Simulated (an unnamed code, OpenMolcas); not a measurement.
**Computed against measured: dipole moment**

10 molecules with oxygen; the dipole moment in D, computed less measured. Shapes, held fixed at every level: PBE0-D4/def2-TZVP. No vibrational averaging. Dipoles are compared by magnitude; molecules under 1 D, whose direction can flip, are left out. Programs: unnamed code, OpenMolcas 26.06. Measured values: NIST CCCBDB.

Levels: A = PBE-D4/def2-TZVPP; B = r2SCAN-D4/def2-TZVPP; C = B3LYP/6-31G* (spherical functions); D = B3LYP-D4/def2-TZVPP.

| molecule | measured | A | B | C | D |
| --- | --- | --- | --- | --- | --- |
| NOF (nitrosyl fluoride) | 1.81 | -0.55 | -0.48 | -0.70 | -0.42 |
| H2O (water) | 1.85 | +0.04 | +0.08 | +0.22 | +0.09 |
| CHFO (SMILES O=CF) | 2.02 | -0.07 | +0.02 | -0.05 | +0.07 |
| C2H2O (ethenone) | 1.42 | -0.09 | -0.01 | -0.02 | +0.03 |
| SCl2O2 (sulfuryl chloride) | 1.81 | -0.18 | -0.13 | -0.33 | +0.05 |
| SO2F2 (sulfuryl fluoride) | 1.12 | -0.01 | +0.02 | +0.06 | +0.01 |
| C3H3NO (oxazole) | 1.50 | +0.06 | +0.07 | +0.05 | +0.06 |
| C2H6O (dimethyl ether) | 1.30 | -0.20 | -0.15 | -0.06 | -0.09 |
| C3H6O (acetone) | 2.88 | -0.02 | +0.09 | -0.09 | +0.11 |
| C3H6O (SMILES CC1CO1) | 2.01 | -0.25 | -0.16 | -0.08 | -0.09 |

(1) Sum up the errors.

Answers

(1) 
```csv
level,kind,mean error,mean absolute error,worst case
PBE-D4/def2-TZVPP,GGA,-0.127,0.147,NOF
r2SCAN-D4/def2-TZVPP,meta-GGA,-0.065,0.121,NOF
B3LYP/6-31G* (spherical functions),global hybrid,-0.100,0.166,NOF
B3LYP-D4/def2-TZVPP,global hybrid,-0.018,0.102,NOF
```

On this set B3LYP-D4/def2-TZVPP has the smallest mean absolute error and B3LYP/6-31G* (spherical functions) the largest. PBE-D4/def2-TZVPP is too low in 8 of 10; B3LYP/6-31G* (spherical functions) is too low in 7 of 10; B3LYP-D4/def2-TZVPP is too high in 7 of 10. All levels miss NOF on one side, which points to its shape or to the tabulated value. The tabulated value of NOF is in doubt (older tables, estimates, or at odds with other calculations) and kept here. Over the 9 molecules whose values aren't doubted the mean absolute errors are A 0.102; B 0.081; C 0.107; D 0.067. The smallest two are near a tie. The largest two are near a tie. The set is small.

Timing: PBE-D4/def2-TZVPP single point in the unnamed code (10 runs), 0.25 to 4.4 s each on 2 to 4 threads; PBE0-D4/def2-TZVP vibrational analysis in the unnamed code (10 runs), 0.8 s to 3.2 min each on 2 to 4 threads. This isn't a like-for-like benchmark. Some hosts were shared, so the times are rough. The unnamed code was a development build.
